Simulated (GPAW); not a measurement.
# TaTe (Pm-3m) in GPAW: convergence with grid spacing (A)

Aim: find how far grid spacing (A) must go before the results for TaTe settle, at PBE. This setting moves, with any that are tied to it; all else stays.

Program: GPAW 26.7.0. These are calculated values, not measurements. Logs are shortened: lines on timing, memory, paths and dates and some standing lists are left out, and cuts for length are marked. The log counts tension as positive stress, the text compression.

**1. Starting point**

It takes space group Pm-3m (No. 221, cubic). The conventional cell has a = 3.617 Å, b = 3.617 Å, c = 3.617 Å, α = 90.00°, β = 90.00°, γ = 90.00°. Ta (site symmetry m-3m) has 8 Te at 3.13 Å as nearest neighbours. Around Te (site symmetry m-3m) lie 8 Ta at 3.13 Å.

The cell was built by a generator and needn't be a form met in nature.

**2. With grid spacing (A) 0.26**

run.py

```python
from ase.dft.bandgap import bandgap
from ase.io import read, write
from gpaw import GPAW

atoms = read('POSCAR')

calc = GPAW(mode='fd',
            h=0.26,
            xc='PBE',
            kpts={'size': (7, 7, 7), 'gamma': True},
            occupations={'name': 'fermi-dirac', 'width': 0.05},
            nbands=20,
            convergence={'density': 1e-05, 'energy': 1e-05},
            maxiter=100,
            txt='gpaw.txt')
atoms.calc = calc
energy = atoms.get_potential_energy()
forces = atoms.get_forces()
calc.write('gs.gpw')
write('result.traj', atoms)
print(f'Energy: {energy:.6f} eV')
print('Forces (eV/A):')
print(forces.round(4))
print('Fermi level:', round(calc.get_fermi_level(), 4), 'eV')
print(f'Gap: {bandgap(calc)[0]:.4f} eV, direct: {bandgap(calc, direct=True)[0]:.4f} eV')
```

POSCAR

```
TaTe
1.0
    3.6169455900      0.0000000000      0.0000000000
    0.0000000000      3.6169455900      0.0000000000
    0.0000000000      0.0000000000      3.6169455900
Ta Te
1 1
Direct
    0.0000000000      0.0000000000      0.0000000000
    0.5000000000      0.5000000000      0.5000000000
```

Potentials or basis: GPAW PAW data sets (gpaw-data 1.2.1), fd.

The run is started by

```
OMP_NUM_THREADS=1 python run.py
```

It took 8.9 s on 1 thread of Arm Neoverse V2, shared host; peak memory 0.14 GiB.

Results:

```yaml
Free_energy: -12.2934 eV
Band_gap_on_the_k_mesh: none (metal or under the smearing width)
```

**3. With grid spacing (A) 0.23**

Edit run.py of step 2 so:

```diff
@@ -7,3 +7,3 @@
 calc = GPAW(mode='fd',
-            h=0.26,
+            h=0.23,
             xc='PBE',
```

POSCAR is that of step 2.

Potentials or basis: GPAW PAW data sets (gpaw-data 1.2.1), fd.

The run is started by

```
OMP_NUM_THREADS=1 python run.py
```

Wall time 17 s (1 thread of Arm Neoverse V2, shared host); peak memory 0.18 GiB.

What came out:

```yaml
Free_energy: -12.2798 eV
Band_gap_on_the_k_mesh: none (metal or under the smearing width)
```

**4. With grid spacing (A) 0.2**

Edit run.py of step 3 so:

```diff
@@ -7,3 +7,3 @@
 calc = GPAW(mode='fd',
-            h=0.23,
+            h=0.2,
             xc='PBE',
```

POSCAR is that of step 3.

The run is started by

```
OMP_NUM_THREADS=1 python run.py
```

Wall time 31 s (1 thread of Arm Neoverse V2, shared host); peak memory 0.25 GiB.

The run converged. Its results:

| Quantity | Value |
| --- | --- |
| Free energy | -12.2766 eV |
| Band gap on the k mesh | none (metal or under the smearing width) |

**5. With grid spacing (A) 0.18**

Edit run.py of step 4 so:

```diff
@@ -7,3 +7,3 @@
 calc = GPAW(mode='fd',
-            h=0.2,
+            h=0.18,
             xc='PBE',
```

POSCAR is that of step 4.

The run is started by

```
OMP_NUM_THREADS=1 python run.py
```

Wall time 32 s (1 thread of Arm Neoverse V2, shared host); peak memory 0.25 GiB.

It converged, with:

| Quantity | Value |
| --- | --- |
| Free energy | -12.2766 eV |
| Band gap on the k mesh | none (metal or under the smearing width) |

**6. With grid spacing (A) 0.16**

Edit run.py of step 5 so:

```diff
@@ -7,3 +7,3 @@
 calc = GPAW(mode='fd',
-            h=0.18,
+            h=0.16,
             xc='PBE',
```

POSCAR is that of step 5.

Potentials or basis: GPAW PAW data sets (gpaw-data 1.2.1), fd.

The run is started by

```
OMP_NUM_THREADS=1 python run.py
```

Wall time 47 s (1 thread of Arm Neoverse V2, shared host); peak memory 0.35 GiB.

Results (log left out):

```
Free energy            : -12.2734 eV
Band gap on the k mesh : none (metal or under the smearing width)
```

**7. With grid spacing (A) 0.14**

Edit run.py of step 6 so:

```diff
@@ -7,3 +7,3 @@
 calc = GPAW(mode='fd',
-            h=0.16,
+            h=0.14,
             xc='PBE',
```

POSCAR is that of step 6.

The run is started by

```
OMP_NUM_THREADS=1 python run.py
```

Wall time 47 s (1 thread of Arm Neoverse V2, shared host); peak memory 0.34 GiB.

It converged, with:

* Free energy: -12.2734 eV
* Band gap on the k mesh: none (metal or under the smearing width)

**8. With grid spacing (A) 0.12**

Edit run.py of step 7 so:

```diff
@@ -7,3 +7,3 @@
 calc = GPAW(mode='fd',
-            h=0.14,
+            h=0.12,
             xc='PBE',
```

POSCAR is that of step 7.

Potentials or basis: GPAW PAW data sets (gpaw-data 1.2.1), fd.

The run is started by

```
OMP_NUM_THREADS=1 python run.py
```

gpaw.txt:

```text
__  _  _
 | _ |_)|_||  |
 |__||  | ||/\| - 26.7.0

Input parameters:
  mode=FD(),
  convergence={'density': 1e-05, 'energy': 1e-05},
  h=0.12,
  kpts=MonkhorstPack(size=(7, 7, 7), gamma=True),
  maxiter=100,
  nbands=20,
  occupations=Occupations(name='fermi-dirac', width=0.05),
  xc=XC(name='PBE')

Diagonalizing LCAO Hamiltonian
Converting LCAO to fd mode
   .--------.
  /|        |
 * |        |
 | |   Te   |
 | .--------.
 |/        /
 Ta-------*

Atoms  # Å, Bohr magnetons
|   | symbol |        x |        y |        z |    initial magnetic moments |
|---|--------|----------|----------|----------|-----------------------------|
| 0 |     Ta | 0.000000 | 0.000000 | 0.000000 | ( 0.0000,  0.0000,  0.0000) |
| 1 |     Te | 1.808473 | 1.808473 | 1.808473 | ( 0.0000,  0.0000,  0.0000) |

Unit cell  # Å
| periodic |        x |        y |        z |  lengths |    angles |
|----------|----------|----------|----------|----------|-----------|
|      yes | 3.616946 | 0.000000 | 0.000000 | 3.616946 | 90.000000 |
|      yes | 0.000000 | 3.616946 | 0.000000 | 3.616946 | 90.000000 |
|      yes | 0.000000 | 0.000000 | 3.616946 | 3.616946 | 90.000000 |

Number of symmetries: 48
Symmetry operations  # r_c * U_cc + t_c -> r_c
|    | kind |            matrix            |
|----|------|------------------------------|
|  0 |  E   |  1, 0, 0,  0, 1, 0,  0, 0, 1 |
|  1 |  σ   |  1, 0, 0,  0, 1, 0,  0, 0,-1 |
|  2 |  σ   |  1, 0, 0,  0, 0, 1,  0, 1, 0 |
|  3 |  C4  |  1, 0, 0,  0, 0, 1,  0,-1, 0 |
|  4 |  C4  |  1, 0, 0,  0, 0,-1,  0, 1, 0 |
|  5 |  σ   |  1, 0, 0,  0, 0,-1,  0,-1, 0 |
|  6 |  σ   |  1, 0, 0,  0,-1, 0,  0, 0, 1 |
|  7 |  C2  |  1, 0, 0,  0,-1, 0,  0, 0,-1 |
|  8 |  σ   |  0, 1, 0,  1, 0, 0,  0, 0, 1 |
|  9 |  C2  |  0, 1, 0,  1, 0, 0,  0, 0,-1 |
| 10 |  C3  |  0, 1, 0,  0, 0, 1,  1, 0, 0 |
| 11 |  S6  |  0, 1, 0,  0, 0, 1, -1, 0, 0 |
| 12 |  S6  |  0, 1, 0,  0, 0,-1,  1, 0, 0 |
| 13 |  C3  |  0, 1, 0,  0, 0,-1, -1, 0, 0 |
| 14 |  C4  |  0, 1, 0, -1, 0, 0,  0, 0, 1 |
| 15 |  S4  |  0, 1, 0, -1, 0, 0,  0, 0,-1 |
| 16 |  C3  |  0, 0, 1,  1, 0, 0,  0, 1, 0 |
| 17 |  S6  |  0, 0, 1,  1, 0, 0,  0,-1, 0 |
| 18 |  σ   |  0, 0, 1,  0, 1, 0,  1, 0, 0 |
| 19 |  C4  |  0, 0, 1,  0, 1, 0, -1, 0, 0 |
| 20 |  C2  |  0, 0, 1,  0,-1, 0,  1, 0, 0 |
| 21 |  S4  |  0, 0, 1,  0,-1, 0, -1, 0, 0 |
| 22 |  S6  |  0, 0, 1, -1, 0, 0,  0, 1, 0 |
| 23 |  C3  |  0, 0, 1, -1, 0, 0,  0,-1, 0 |
| 24 |  S6  |  0, 0,-1,  1, 0, 0,  0, 1, 0 |
| 25 |  C3  |  0, 0,-1,  1, 0, 0,  0,-1, 0 |
| 26 |  C4  |  0, 0,-1,  0, 1, 0,  1, 0, 0 |
| 27 |  σ   |  0, 0,-1,  0, 1, 0, -1, 0, 0 |
| 28 |  S4  |  0, 0,-1,  0,-1, 0,  1, 0, 0 |
| 29 |  C2  |  0, 0,-1,  0,-1, 0, -1, 0, 0 |
| 30 |  C3  |  0, 0,-1, -1, 0, 0,  0, 1, 0 |
| 31 |  S6  |  0, 0,-1, -1, 0, 0,  0,-1, 0 |
| 32 |  C4  |  0,-1, 0,  1, 0, 0,  0, 0, 1 |
| 33 |  S4  |  0,-1, 0,  1, 0, 0,  0, 0,-1 |
| 34 |  S6  |  0,-1, 0,  0, 0, 1,  1, 0, 0 |
| 35 |  C3  |  0,-1, 0,  0, 0, 1, -1, 0, 0 |
| 36 |  C3  |  0,-1, 0,  0, 0,-1,  1, 0, 0 |
| 37 |  S6  |  0,-1, 0,  0, 0,-1, -1, 0, 0 |
| 38 |  σ   |  0,-1, 0, -1, 0, 0,  0, 0, 1 |
| 39 |  C2  |  0,-1, 0, -1, 0, 0,  0, 0,-1 |
| 40 |  σ   | -1, 0, 0,  0, 1, 0,  0, 0, 1 |
| 41 |  C2  | -1, 0, 0,  0, 1, 0,  0, 0,-1 |
| 42 |  C2  | -1, 0, 0,  0, 0, 1,  0, 1, 0 |
| 43 |  S4  | -1, 0, 0,  0, 0, 1,  0,-1, 0 |
| 44 |  S4  | -1, 0, 0,  0, 0,-1,  0, 1, 0 |
| 45 |  C2  | -1, 0, 0,  0, 0,-1,  0,-1, 0 |
| 46 |  C2  | -1, 0, 0,  0,-1, 0,  0, 0, 1 |
| 47 |  i   | -1, 0, 0,  0,-1, 0,  0, 0,-1 |

BZ-sampling:
  Number of BZ points: 343
  Number of IBZ points: 20

  Monkhorst-Pack size: [7, 7, 7]
  Monkhorst-Pack shift: [0, 0, 0]

K-points  # in reciprocal-cell coordinates
|     |                                coordinates |     weight |
|-----|--------------------------------------------|------------|
|   0 | (  0.00000000,   0.00000000,   0.00000000) | 0.00291545 |
|   1 | (  0.14285714,   0.00000000,   0.00000000) | 0.01749271 |
|   2 | (  0.14285714,   0.14285714,   0.00000000) | 0.03498542 |
|   3 | (  0.14285714,   0.14285714,   0.14285714) | 0.02332362 |
|   4 | (  0.28571429,   0.00000000,   0.00000000) | 0.01749271 |
|   5 | (  0.28571429,   0.14285714,   0.00000000) | 0.06997085 |
|   6 | (  0.28571429,   0.14285714,   0.14285714) | 0.06997085 |
|   7 | (  0.28571429,   0.28571429,   0.00000000) | 0.03498542 |
|   8 | (  0.28571429,   0.28571429,   0.14285714) | 0.06997085 |
|   9 | (  0.28571429,   0.28571429,   0.28571429) | 0.02332362 |
| ... |                                            |            |
|  19 | (  0.42857143,   0.42857143,   0.42857143) | 0.02332362 |

Uniform wave function grid shape: (np.int64(32), np.int64(32), np.int64(32))
Spin-components: 1 (collinear spins)
Bands:           20
Projectors:      11
Spin-degeneracy: 2
Datatype:        complex128

Parallelization:
  kpt:    1
  domain: 1
  band:   1

Density:
  Valence electrons: 19.0
  Components: 1
  Grid points: [32 32 32]
  Charge: 0.0  # |e|

Potential:
  Grid points: [32 32 32]

species:
  Ta:
    name:    Tantalum
    Z:       73.0
    valence: 13
    core:    60
    charge:  0.0  # [|e|]
    compensation charges:
      type: gauss
      rc: 0.42  # [Å]
      lmax: 2
    cutoffs:
      filter: 2.36  # [Å]
      core: 3.45  # [Å]
    projectors
    | kind |    occ | energy [eV] | rcut [Å] |
    |------|--------|-------------|----------|
    |   5s |  2.000 |     -72.790 |    1.365 |
    |   6s |  2.000 |      -5.429 |    1.365 |
    |   5p |  6.000 |     -39.427 |    1.349 |
    |   6p |  0.000 |      -1.396 |    1.349 |
    |   5d |  3.000 |      -3.603 |    1.307 |
    |    d |        |      23.609 |    1.307 |

    Using partial waves for Ta as LCAO basis

  Te:
    name:    Tellurium
    Z:       52.0
    valence: 6
    core:    46
    charge:  0.0  # [|e|]
    compensation charges:
      type: gauss
      rc: 0.36  # [Å]
      lmax: 2
    cutoffs:
      filter: 2.09  # [Å]
      core: 3.17  # [Å]
    projectors
    | kind |    occ | energy [eV] | rcut [Å] |
    |------|--------|-------------|----------|
    |   5s |  2.000 |     -15.089 |    1.180 |
    |   5p |  4.000 |      -5.955 |    1.196 |
    |    s |        |      12.123 |    1.180 |
    |    p |        |      21.256 |    1.196 |
    |    d |        |       0.000 |    1.238 |

    Using partial waves for Te as LCAO basis

Reference energy: -608963.124835  # eV

eigensolver:
  PPCG
  Converge bands: occupied
  niter=2

density mixing:
  MSR1-Mixer
  Pratt-step length: 0.05
  Maximum mixing coefficient: 0.75
  Old densities: 10
  SVD Regularization: 0.005
  Good broyden scale: 1.0
  Trust region scale: 1.0
  Backstep threshold: 4.0
  History deletion threshold: 6.0
  Fourier metric: weight=20.0, sigma=0.015

occupation numbers:
  Fermi-Dirac:
    width: 0.0500  # eV

FastPoissonSolver using
    Stencil: 6*3+1=19 point O(h^6) finite-difference Laplacian
    FFT axes: [np.int64(0), np.int64(1), np.int64(2)]
    FST axes: []

xc functional:
  name: PBE with 2 nearest neighbor stencil
interpolation: tri-quintic # 5. degree polynomial

convergence criteria:
- Maximum integral of absolute [dens]ity change: 1e-05 electrons / valence electron
- Maximum [total energy] change in last 3 cyles: 1e-05 eV / valence electron
- Maximum integral of absolute [eigenst]ate change: 4e-08 eV^2 / valence electron
maximum number of iterations: 100

SCF iterations
|iter     | |      energy | eigst |  dens |
|---------|-|-------------|-------|-------|
|iter:   1| |  -12.275408 | +1.19 |       |
|iter:   2| |  -12.324048 | +0.02 | -1.29 |
|iter:   3| |  -12.301825 | -0.53 | -1.31 |
|iter:   4| |  -12.266879 | -1.06 | -1.66 |
|iter:   5| |  -12.259655 | -2.00 | -1.89 |
|iter:   6| |  -12.260413 | -2.65 | -2.36 |
|iter:   7| |  -12.260408 | -3.58 | -3.48 |
|iter:   8| |  -12.260411c| -4.28 | -4.02 |
|iter:   9| |  -12.260411c| -4.90 | -4.74 |
|iter:  10| |  -12.260412c| -5.45 | -5.29c|
|iter:  11| |  -12.260412c| -5.98 | -5.45c|
|iter:  12| |  -12.260412c| -6.55 | -5.29c|
|iter:  13| |  -12.260412c| -7.10 | -6.09c|
|iter:  14| |  -12.260412c| -7.57c| -6.51c|

Converged in 14 steps
Energy contributions relative to reference atoms: (reference = -608963.124835)

Energy contributions:
  Kinetic:         -15.095960
  Coulomb:          12.969991
  Zero:             -0.167179
  External:          0.000000
  Xc:               -9.955521
  Entropy:          -0.023485
  Spinorbit:         0.000000
  ----------------------------
  Free energy:     -12.272154
  Extrapolated:    -12.260412

dipole moment: (-12.952646, -12.952646, -12.952646)  # |e|*Ang

Fermi level: 10.046
Eigenvalues  # (at kpt = [0.000, 0.000, 0.000])
| band index |      eig [eV] | occ [0-2] |
|------------|---------------|-----------|
|          0 |       -58.792 |     2.000 |
|        ... |               |           |
|          2 |       -25.380 |     2.000 |
|          3 |       -25.380 |     2.000 |
|          4 |        -3.719 |     2.000 |
|          5 |         7.795 |     2.000 |
|          6 |         7.795 |     2.000 |
|          7 |         8.440 |     2.000 |
[... 8 lines left out ...]
|         16 |        22.908 |     0.000 |
|         17 |        22.908 |     0.000 |
|        ... |               |           |
|         19 |        25.294 |     0.000 |

No gap
No difference between direct/indirect transitions

Forces  # eV/Ang
|       x |       y |       z |
|---------|---------|---------|
| 0.00000 | 0.00000 | 0.00000 |  # Ta   0
| 0.00000 | 0.00000 | 0.00000 |  # Te   1

# Writing to gs.gpw (mode='')
```

stdout:

```text
Energy: -12.260412 eV
Forces (eV/A):
[[0. 0. 0.]
 [0. 0. 0.]]
Fermi level: 10.0459 eV
Gap: 0.0000 eV, direct: 0.0000 eV
```

Wall time 2 min (1 thread of Arm Neoverse V2, shared host); peak memory 0.67 GiB.

What came out:

- Free energy: -12.2722 eV
- Band gap on the k mesh: none (metal or under the smearing width)

**9. Result**

```
grid spacing (A)  energy less the tightest run, at zero smearing (meV/atom)  SCF cycles  CPU time (s)  peak memory (GiB)
            0.26                                                     -10.65          13           8.9               0.14
            0.23                                                      -3.82          12            17               0.18
             0.2                                                      -2.21          13            31               0.25
            0.18                                                      -2.21          13            32               0.25
            0.16                                                      -0.62          12            47               0.35
            0.14                                                      -0.62          12            47               0.34
            0.12                                                       0.00          14           120               0.67
```

Against the tightest run, the energy stays within 1 meV/atom from 0.16 on. The tightest run that finished is the yardstick and may itself not be fully converged.

Caveats: the real-space grid adds noise to forces.
